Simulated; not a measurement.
A crystal relaxed with r2SCAN in a PAW code has space group I-42d (No. 122) and a = 6.312 Å, c = 12.673 Å.

```json
{"atom": "Zn", "site": "4a", "x": "0.0000", "y": "0.0000", "z": "0.0000"}
{"atom": "Sb", "site": "8d", "x": "0.2241", "y": "0.2500", "z": "0.1250"}
{"atom": "Xx", "site": "4b", "x": "0.5000", "y": "0.5000", "z": "0.0000"}
```

With r2SCAN the gap is 0.18 eV and direct, at Γ. With HSE06 the gap is 0.49 eV and direct, at Γ. PBE gives a gap of zero: filled and empty bands touch at Γ. Meshes: r2SCAN 6×6×6, HSE06 4×4×4, PBE 6×6×6.

**Question.** Which element is Xx?
A. Zr
B. Si
C. Pb
D. Sn

**Answer.** D. Xx is Sn: ZnSnSb2, ordered on the zincblende lattice (I-42d) with 8 atoms a cell. Zn has 4 Sb at 2.65 Å; Sb has 2 Zn at 2.65 Å and 2 Sn at 2.83 Å; Sn has 4 Sb at 2.83 Å.

These are computed values for a spin-unpolarised cell that may be hypothetical; none is a measurement.

Spin-orbit coupling is left out, which matters wherever the heavy atoms make up the band edges.
